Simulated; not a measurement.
# Relaxing SiTe₂

Method: DFT PBE, scalar-relativistic, plane waves, PAW. Cutoff 420 eV, Γ-centred k mesh, Gaussian smearing, no spin polarisation in the final step.

The start puts SiTe₂ on the 3R molybdenite structure type (R3m, No. 160), with Si in place of Mo, Te in place of S, at a guessed volume.

```
Si Te
1.0
     1.97272    1.13895    7.63807
    -1.97272    1.13895    7.63807
     0.00000   -2.27790    7.63807
Si Te
1 2
Direct
  0.00000 0.00000 0.00000
  0.74840 0.74840 0.74840
  0.58490 0.58490 0.58490
```

Cell and atoms relax at zero pressure; the relaxation can't lower the symmetry of the start. After a coarse first stage the cell is made exact in the group found at 0.06 Å.

Formation energies are uncorrected and refer to the elements' standard structures at the same level.

Q: Which crystal results?

A: It keeps R3m (No. 160). The result has the 3R molybdenite structure. Conventional cell: a = 3.906 Å, c = 18.116 Å. Si is coordinated by 6 Te at 2.84–2.88 Å; around Te on Wyckoff site a (1 atom of the primitive cell) lie 3 Si at 2.84 Å; around Te on Wyckoff site a (1 atom of the primitive cell) lie 3 Si at 2.88 Å.

```
Si Te
1.0
     1.95284    1.12747    6.03852
    -1.95284    1.12747    6.03852
     0.00000   -2.25494    6.03852
Si Te
1 2
Cartesian
  0.0000 0.0000 0.0249
  0.0000 0.0000 13.8238
  0.0000 0.0000 10.3047
```

Q: What are its volume, energy, density and gap?

A: The volume per atom is 26.59 Å³ and the density is 5.90 g/cm³. The energy over the elements is 0.26 eV/atom and the gap on the 12×12×12 mesh is 0 eV (a metal).

The final run used a 12×12×12 mesh on its 3-atom cell and 0.10 eV smearing. For metals, differences of a few meV/atom aren't resolved. Spin–orbit coupling is left out. A structure relaxed within its symmetry needn't be a true minimum. The steps took about 5 core-minutes in all.